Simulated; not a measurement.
A field-response calculation (clamped ions) of BN (rocksalt) with the program, at the level r2SCAN. The geometry is the r2SCAN minimum.

```yaml
crystal:
  lattice:
    - [0.0, 1.7458259068, 1.7458259068]
    - [1.7458259068, 0.0, 1.7458259068]
    - [1.7458259068, 1.7458259068, 0.0]
  atoms:
    - { symbol: B, position: [0.0, 0.0, 0.0] }
    - { symbol: "N", position: [0.5, 0.5, 0.5] }
kpoints:
  mp_grid: { grid: [10, 10, 10] }
hamiltonian:
  xc: r2scan
scf:
  occupations: { method: fixed }
dielectric: {}
```

The output follows, shortened, with numbered blanks.
```
Pseudopotential: B, paw, valence charge 3, recommended cutoff 500 eV (meta_gga)
Pseudopotential: N, paw, valence charge 5, recommended cutoff 500 eV (meta_gga)
Functional definition: r2SCAN
Crystal: 2 atoms, lattice volume = 10.642 Å³
Basis set: ecut = 500 eV, 283 PW (Γ)
Bands: 8, of which v1, the nominal top of the filled ones, is band 4 counted from 1 (3 counted from 0)
Symmetry: 48 space group operations
[1]
SCF converged after 8 iterations
Free energy (F): -540.251563 eV
Fermi energy:    14.416582 eV
  ε∞ (high-frequency dielectric tensor):
[2]
  Born effective charges Z* (e; rows j = field, columns β = displacement):
    site 0:
[3]
    site 1:
[4]
  ε∞ is read to err by 2.4e-2, Z* by 1.3e-2 e
```

Q: What stood in the gaps? They hold ε∞ (with the ionic part, where printed), the Born charges, the count of irreducible k points.

A:
```
[1]
k-points: 102 of 1000 (irreducible under 8 space group operations, time reversal used)
[2]
        8.046233     0.000000     0.000000
        0.000000     8.046233     0.000000
        0.000000     0.000000     8.046233
[3]
         3.88849    0.00000    0.00000
         0.00000    3.88849    0.00000
         0.00000    0.00000    3.88849
[4]
        -3.88849    0.00000    0.00000
         0.00000   -3.88849    0.00000
         0.00000    0.00000   -3.88849
```

Command: `dft run input.yaml --threads 2 --pin off --max-ram 2211MiB --backend cpu --events-out ev --progress --plain --runs-dir out`.

Q: It took 14 s on 2 threads of Arm Neoverse V1, on a shared host, load about 0.6 per core. What peak of host memory did it reach?

A: About 0.43 GiB.

Spin-unpolarised throughout. Whether this structure exists isn't addressed.
